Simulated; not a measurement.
input.yaml

```yaml
crystal:
  lattice:
    - [-2.6886974592, 3.0935503379, 1.3194238219]
    - [3.0935503379, -2.6886974592, 1.3194238219]
    - [1.88286566, 1.88286566, -0.5779350331]
  atoms:
    - { symbol: Rh, position: [0.0102097093, 0.9897902907, 1.0] }
    - { symbol: Rh, position: [0.7397902907, 0.2602097093, 0.5] }
hamiltonian:
  xc: revpbe
  pseudopotentials:
    kind: paw
    paw:
      Rh: "pseudopotentials/Rh.paw"
basis:
  ecutwfc: 420
  fft_grid_basis: typed
kpoints:
  mp_grid: { grid: [20, 20, 19], shift: [0, 0, 0] }
magnetization:
  spin_polarized: false
scf:
  occupations: { method: fermi_dirac, width: 0.1 }
output:
  write_density: true
  write_potential: true
  elf: true
  volumetric_format: npy
```

Output

```
Engine: dft, aarch64-unknown-linux-gnu
Pseudopotentials: kind: paw
Pseudopotential: Rh, paw, valence charge 17, recommended cutoff 420 eV (normal) 
Functional definition: revPBE
  parameter kappa = 1.245
  parameter beta = 0.06672455060314922
  exchange = pbe_x(kappa = kappa, mu = beta*pi^2/3)
  correlation = pbe_c(beta = beta)
Crystal: 2 atoms, lattice volume = 30.083 Å³
Basis set: ecut = 420 eV, 597 PW (Γ)
Bands: 21, of which v1, the nominal top of the filled ones, is band 17 counted from 1 (16 counted from 0)
Symmetry: 4 space group operations
Space group: C2/c (ITA 15), of the structure as read, at distance tolerance 3.1e-5 Å
k-points: 2001 of 7600
Non-local potential: Rh, projectors of the file, l = 0: 3, l = 1: 2, l = 2: 2, l = 3: 1
PAW form: soft (Blöchl's): semilocal exchange-correlation on the pseudo side does not see the compensation charge
PAW frozen core: Rh, regenerated for the run's functional, and the local potential with it (the file was generated under x = pbe(κ = 0.804, μ = 0.2195149727645171), c = pbe(β = 0.06672455060314922))
PAW one-centre angular grid: Rh, 590 points (default); XC on 64 Gauss nodes
Initial density: superposition of atomic densities (neutral atoms: chi_scale 0, normalization atom), corrected by the library's trained network
Initial wavefunctions: pseudopotential atomic-orbital guess
Functional: x = revpbe(κ = 1.245, μ = 0.2195149727645171), c = pbe(β = 0.06672455060314922)
SCF iter   1: F=—  HF=-12816.067181 eV  |F-HF|=—  |Δ(HF+E_count)|=         —  Δρ=1.18e-2  dr2=1.35e-2  ethr=1.77e-3  ⟨swp⟩=4.7  Hψ=163134  notcnv=0
SCF iter   2: F=—  HF=-12816.066523 eV  |F-HF|=—  |Δ(HF+E_count)|=   6.58e-4  Δρ=5.62e-3  dr2=3.13e-3  ethr=3.96e-5  ⟨swp⟩=2.4  Hψ=74699  notcnv=0
SCF iter   3: F=—  HF=-12816.066246 eV  |F-HF|=—  |Δ(HF+E_count)|=   2.78e-4  Δρ=9.54e-4  dr2=1.23e-4  ethr=9.20e-6  ⟨swp⟩=2.6  Hψ=64288  notcnv=0
SCF iter   4: F=—  HF=-12816.066266 eV  |F-HF|=—  |Δ(HF+E_count)|=   2.01e-5  Δρ=1.82e-4  dr2=6.60e-6  ethr=3.63e-7  ⟨swp⟩=2.6  Hψ=57434  notcnv=0
SCF iter   5: F=—  HF=-12816.066264 eV  |F-HF|=—  |Δ(HF+E_count)|=   1.50e-6  Δρ=7.74e-5  dr2=1.07e-6  ethr=1.94e-8  ⟨swp⟩=1.9  Hψ=65063  notcnv=0
SCF iter   6: F=-12816.066264 eV  HF=-12816.066264 eV  |F-HF|=7.62e-9  |Δ(HF+E_count)|=   1.19e-7  Δρ=2.62e-5  dr2=7.68e-8  ethr=2.94e-10  ⟨swp⟩=1.5  Hψ=114156  notcnv=0
SCF 1 converged in 6 iterations: F = -12816.066264 eV  dr2 = 7.68e-8
SCF converged after 6 iterations
Free energy (F): -12816.066264 eV
Harris-Foulkes:  -12816.066264 eV  (|F-HF|=7.62e-9)
Internal energy: -12815.971123 eV  (E = F + TS)
E sigma→0 (E₀):  -12816.018694 eV
Entropy (-TS):   -0.095141 eV (-47.570 meV/atom)
Fermi energy:    20.040338 eV
--- Per-component energies (eV) ---
  E_band       = -242.649920
  E_kinetic    = 1144.731233
  E_local      = -3440.069020  (includes V_loc(G=0)·N_el)
  E_nonlocal   = 709.096733
  E_hartree    = 1220.442315
  E_xc         = -442.921533
  E_vxc        = -555.407423  (∫ρ·V_xc dr)
  E_paw        = -7184.632542  (= ΣΔE_a)
  E_vpaw       = -541.878212  (= ΣTr[D̂ρ^β])
  E_aug_tail   = 0.001786  (compensation charges beyond the density's cutoff)
  E_ewald      = -4822.470370
  E_core_change = -0.149725  (= ΣΔE_core)
  E_smearing   = -0.095141  (= −TS)
  E_closure    = -0.000000  (closes the sum)
  Σ components = -12816.066264   (vs F -12816.066264, Δ=0.00e0)
--- Band table (eV; the first three rows and the last of 2001) ---
  k-point 0: bands = ["-58.6564", "-58.5212", "-26.9129", "-26.3990", "-26.2698", "-26.1947", "-26.1773", "-26.1466", "12.7494", "14.2935", "15.3432", "16.2767", "16.8938", "18.4230", "18.5044", "19.2839", "19.7029", "20.2141", "21.1955", "22.6623", "29.9885"]
  k-point 1: bands = ["-58.6547", "-58.5212", "-26.9073", "-26.4067", "-26.2684", "-26.1987", "-26.1772", "-26.1578", "12.8223", "14.3628", "15.3464", "16.2928", "16.8839", "18.4488", "18.4804", "19.1615", "19.7970", "20.2092", "20.8117", "23.1191", "29.9730"]
  k-point 2: bands = ["-58.6495", "-58.5214", "-26.8906", "-26.4288", "-26.2643", "-26.2108", "-26.1904", "-26.1768", "13.0361", "14.5637", "15.3543", "16.3341", "16.8610", "18.4088", "18.5236", "18.9219", "19.9555", "20.1715", "20.1990", "23.9876", "29.9270"]
  k-point 2000: bands = ["-58.5579", "-58.5564", "-26.8553", "-26.8527", "-26.2789", "-26.2759", "-26.2031", "-26.1875", "14.5909", "14.5996", "16.3016", "16.5214", "18.2535", "18.2555", "19.3422", "19.5481", "20.2513", "20.6802", "20.8306", "21.2642", "27.8168"]
```

Cost: the run behind this (2 atoms in its input) took 31 s of wall time on 2 threads (processor not recorded). The program was a development build.
